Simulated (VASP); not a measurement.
# CdSe: infrared activities and static dielectric tensor

CdSe, P6_3mc (no. 186), 4 atoms in the cell. LDA, infrared activities and static dielectric tensor; PAW potentials Cd, Se (LDA set).

Geometry: relaxed with this functional.

## Input

INCAR:
```
SYSTEM = CdSe
  PREC = Accurate
  ENCUT = 360
  EDIFF = 1E-8
  ISMEAR = 0
  SIGMA = 0.02
  LREAL = .False.
  LASPH = .True.
  ALGO = Normal
  NELM = 120
  LWAVE = .False.
  LCHARG = .False.
  GGA = CA
  IBRION = 8
  NSW = 1
  LEPSILON = .True.
  KPAR = 4
```

KPOINTS:
```
Automatic mesh
0
Gamma
  14 14 8
  0 0 0
```

POSCAR:
```
CdSe
1.0
    4.2593878350      0.0000000000      0.0000000000
   -2.1296939175      3.6887380697      0.0000000000
    0.0000000000      0.0000000000      6.9610076461
Cd Se
2 2
Direct
    0.6666666667      0.3333333333      0.5048433283
    0.3333333333      0.6666666667      0.0048433283
    0.6666666667      0.3333333333      0.8801566717
    0.3333333333      0.6666666667      0.3801566717
```

Commands:
```
cat potpaw_LDA.64/Cd/POTCAR potpaw_LDA.64/Se/POTCAR > POTCAR
mpirun -np 4 vasp_std > vasp.out
```

## Result

- Static dielectric constant, mean: 11.92
- Ion-clamped dielectric constant, mean: 8.99
- Lowest optical mode (cm⁻¹, negative if imaginary): 33

Zone-centre modes:

| cm⁻¹ | infrared activity (e²/amu) |
|---|---|
| 192.0 | 0.000 |
| 181.1 | 0.000 |
| 181.1 | 0.000 |
| 178.2 | 0.195 |
| 178.2 | 0.195 |
| 174.3 | 0.219 |
| 125.6 | 0.000 |
| 32.8 | 0.000 |
| 32.8 | 0.000 |

Born effective charges (e):

| atom | xx | yy | zz | largest off-diagonal |
|---|---|---|---|---|
| Cd1 | 2.13 | 2.13 | 2.25 | 0.00 |
| Cd2 | 2.13 | 2.13 | 2.25 | 0.00 |
| Se3 | -2.13 | -2.13 | -2.25 | 0.00 |
| Se4 | -2.13 | -2.13 | -2.25 | 0.00 |

Limits: this functional's small gap, on a mesh that holds the zone centre, inflates the dielectric response, so the values lie over the material's own; the cell was relaxed beforehand at a higher cutoff and on a dense mesh; whether these settings would do for relaxing it wasn't tried.

VASP 6.6.1 took 1270 s on 4 cores (Intel Xeon Platinum 8175M @ 2.50GHz (Skylake/Cascade Lake)), a shared host.
